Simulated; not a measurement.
Structures of Cd$_{2}$Pt: which is lowest?

Plane-wave DFT with scalar-relativistic PAW potentials, cutoff 420 eV, Γ-centred meshes chosen by cell and gap, Gaussian smearing with energies taken to zero width. Every cell was relaxed (cell and atoms) in a run of its own, within the symmetry of its start. Functional: PBE.

Relaxed structures (starts from databases or built by putting these elements on another compound's sites):
A. Fm-3m, 3 atoms in the computed cell, a = 6.455 Å; sites (symmetry × multiplicity) Cd -43m × 8, Pt m-3m × 4; start: built
B. I4/mmm, 3 atoms in the computed cell, a = 3.527 Å, c = 9.088 Å; sites (symmetry × multiplicity) Cd 4mm × 4, Pt 4/mmm × 2; start: built
C. P6/mmm, 3 atoms in the computed cell, a = 4.710 Å, c = 2.902 Å; sites (symmetry × multiplicity) Cd -6m2 × 2, Pt 6/mmm × 1; start: built

Rank them by energy. Could pressure change the order?

```tsv
structure	group	E − E(lowest) (meV/atom)	V (Å³/atom)	gap on mesh (eV)
A	Fm-3m	0.0	22.41	0.00
B	I4/mmm	38	18.84	0.00
C	P6/mmm	105	18.58	0.00
```

A is lowest, 38 meV/atom under B. B is denser by 3.56 Å³/atom, so pressure favours it: ΔE/ΔV, with ΔE in eV and 1 eV/Å³ = 160.2 GPa, gives about 1.7 GPa for equal enthalpy if both cells were rigid, a rough figure since the two compress differently. Other structures may lie lower than all of these, and vibrations aren't counted.

Spin-orbit coupling is left out, which matters for the bands of heavy elements.

Time and hardware: 3 timed runs behind this (PBE cell relaxation; inputs of 3 atoms) took 31 s to 3.7 min of wall time each, on one thread of Arm Neoverse V1 or Arm Neoverse V2. Launch command: `dft run input.yaml --threads 1 --pin off --max-ram 2560MiB --backend cpu --events-out ev --progress --plain --runs-dir out`. The hosts were shared, so the times are rough. The program was a development build.
